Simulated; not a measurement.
# LiF: a single-point run

Aim: a sound single-point run of LiF. The structure is shown as the input types it. The cell is built on a prototype (CsCl type) and needn't be the phase found in nature.

Program: an electronic-structure code. Level of theory: density functional or hybrid calculation with the settings of its input, plane waves (as first typed). These are calculated values, not measurements.

3 further runs of the same task are left out: 3 that didn't finish.

### Step 1. The system as given

The structure is cubic, space group Pm-3m (No. 221). The conventional cell has a = 2.516 Å, b = 2.516 Å, c = 2.516 Å, α = 90.00°, β = 90.00°, γ = 90.00°. Li (site symmetry m-3m) has 8 F at 2.18 Å as nearest neighbours. F (site symmetry m-3m) has 8 Li at 2.18 Å as nearest neighbours.

Coordinates:

```xyz
2
Lattice="2.5163 0.0000 0.0000 0.0000 2.5163 0.0000 0.0000 0.0000 2.5163" Properties=species:S:1:pos:R:3 pbc="T T T"
Li    0.0000    0.0000    0.0000
F     1.2581    1.2581    1.2581
```

### Step 2. The run

input.yaml

```yaml
crystal:
  lattice:
    - [2.5162584444, 0.0, 0.0]
    - [0.0, 2.5162584444, 0.0]
    - [0.0, 0.0, 2.5162584444]
  atoms:
    - { symbol: Li, position: [0.0, 0.0, 0.0] }
    - { symbol: F, position: [0.5, 0.5, 0.5] }
kpoints:
  mp_grid: { grid: [8, 8, 8] }
hamiltonian:
  xc: r2scan
scf:
  occupations: { method: fixed }
  n_extra_bands: 4
  max_iter: 69
output:
  forces: true
  stress: true
  eigenvalues: true
basis:
  ecutrho_ratio: 2
```

Launch:

```
$ dft run input.yaml --threads 4 --pin off --max-ram 3686MiB --backend cpu --events-out ev --progress --plain --runs-dir out
```

Q: Will this input give a usable result? If not, why, and what should change?

This run ends as converged, with warnings (cutoff below recommended). Its log warns: «basis.ecutrho_ratio = 2 (ecutrho = 1000 eV) is below the records' recommended 2000 eV»

The suspect setting: basis.ecutrho_ratio is 2. The grid or cutoff for the density and potential is too coarse for the wavefunction basis: a density holds Fourier components up to twice the waves' wavevector.

Run again and compare: delete basis.ecutrho_ratio (the default then holds).

Timing: of two timed runs behind this (inputs of 2 atoms), the shorter took 0.43 s of wall time and the longer 0.53 s, on 4 threads (processor not recorded). Among them: r2SCAN single point, 0.53 s. The program was a development build.
